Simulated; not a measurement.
**CuRu4: competing structures**

These are results of DFT PBE, scalar-relativistic, plane waves, PAW, not measurements. Settings: cutoff 420 eV, Γ-centred meshes spaced at most about 0.3 Å⁻¹, and about 0.25 Å⁻¹ or finer for metals (2π included), Gaussian smearing. Spin is collinear in cells that carry moments; the others ran without spin or lost their moments.

Formation energies are uncorrected and refer to the elements' standard structures at the same level.

Temperature and zero-point effects are left out. The comparison covers the computed candidates alone. Another magnetic order may lie lower.

Invented guesses were relaxed alike, and ends that match in structure, energy and magnetic state were merged. ΔE counts from the first row. Coordination counts all near atoms (those within 1.25 times the shortest distance at each site; a plus sign parts nearer from farther groups; a slash parts the counts of unlike sites). The ends were matched against large subsets of the Crystallography Open Database and the Materials Project, so a missing match doesn't prove that a structure is unreported.

| # | reached from | type and space group | atoms | Å³/atom | coordination | ΔE (meV/atom) | gap on mesh (eV) | moments | in databases |
| --- | --- | --- | --- | --- | --- | --- | --- | --- | --- |
| 1 | Co4H type (P-3m1) | P-3m1 (No. 164) | 5 | 13.6 | Cu 12, Ru 12 | 0 | 0.00 | none | no match |
| 2 | random cell | P6/mmm (No. 191) | 5 | 21.6 | Cu 2, Ru 8/3+6 | 1229 | 0.00 | parallel, 0.6 μB | no match |
| 3 | Hg4Pt type (Im-3m) | Im-3m (No. 229) | 5 | 16.1 | Cu 8, Ru 2+6 | 1280 | 0.00 | none | no match |
| 4 | random cell | P6/mmm (No. 191) | 5 | 19.4 | Cu 8, Ru 2/6 | 1625 | 0.00 | parallel, 0.5 μB | no match |
| 5 | SO4 type (F-43m) | F-43m (No. 216) | 5 | 36.0 | Cu 4, Ru 4 | 2528 | 0.00 | parallel, 1.4 μB | no match |

The lowest: Space group P-3m1 (No. 164), trigonal, a = 2.701 Å, c = 10.752 Å. Around Cu lie 6 Ru at 2.69 Å and 6 Cu at 2.70 Å; around Ru on its first site lie 9 Ru at 2.63–2.70 Å and 3 Cu at 2.69 Å; around Ru on its second site lie 12 Ru at 2.63–2.70 Å. Its energy over the elements is +0.11 eV/atom. A positive value: parting into the elements would lower its energy. An observed structure of this formula, if there is one, may be missing.

```
Cu Ru
1.0
     2.70132    0.00000    0.00000
    -1.35066    2.33941    0.00000
     0.00000    0.00000   10.75192
Cu Ru
1 4
Direct
  0.00000 0.00000 0.00000
  0.33333 0.66667 0.79668
  0.33333 0.66667 0.40080
  0.66667 0.33333 0.20331
  0.66667 0.33333 0.59920
```

The second: Space group P6/mmm (No. 191), hexagonal, a = 4.108 Å, c = 7.378 Å. Around Cu lie 2 Ru at 2.38 Å; Ru on a site of symmetry -6m2 has 3 Ru at 2.37 Å and 6 Ru at 2.71 Å; around Ru on a site of symmetry 6mm lie 1 Cu at 2.38 Å and 7 Ru at 2.61–2.71 Å. Counting all near atoms, the first has Cu 12, Ru 12 and the second has Cu 2, Ru 8/3+6. Cells relaxed within their symmetry can be saddle points.

```xyz
5
Lattice="4.1079 0.0000 0.0000 -2.0539 3.5575 0.0000 0.0000 0.0000 7.3779" Properties=species:S:1:pos:R:3 pbc="T T T"
Cu    0.0000    0.0000    0.0000
Ru    0.0000    2.3717    3.6889
Ru    2.0539    1.1858    3.6889
Ru    0.0000    0.0000    2.3818
Ru    0.0000    0.0000    4.9961
```

Some structure types and database cells were kept out of the candidates from the start, so a known form may be missing.

The lowest candidate is a close-packed stack in which single Cu layers separate slabs of four Ru layers, and at +0.11 eV/atom it is still unstable against the elements. This agrees with the well-known immiscibility of Cu and Ru. Ruthenium's partly filled d band gives strong metal-metal bonding, whereas copper's d shell is nearly full and adds little, so replacing Ru-Ru contacts with Cu-Ru ones costs cohesion. Gathering Cu into whole layers limits that loss, and the structure is probably better read as incipient phase separation than as compound formation. Thicker Cu and Ru slabs would then be expected to lower the energy further.

The other candidates are far higher because their more open frameworks give up much of the metallic d bonding. Energy doesn't simply follow volume, however: the second row is less dense than the third and fourth, yet lies below both. Among the three cells with moments, the moment grows with volume, as expected when weaker overlap narrows the Ru d bands; this suggests magnetism of stretched frameworks, not of a realistic Cu-Ru alloy.
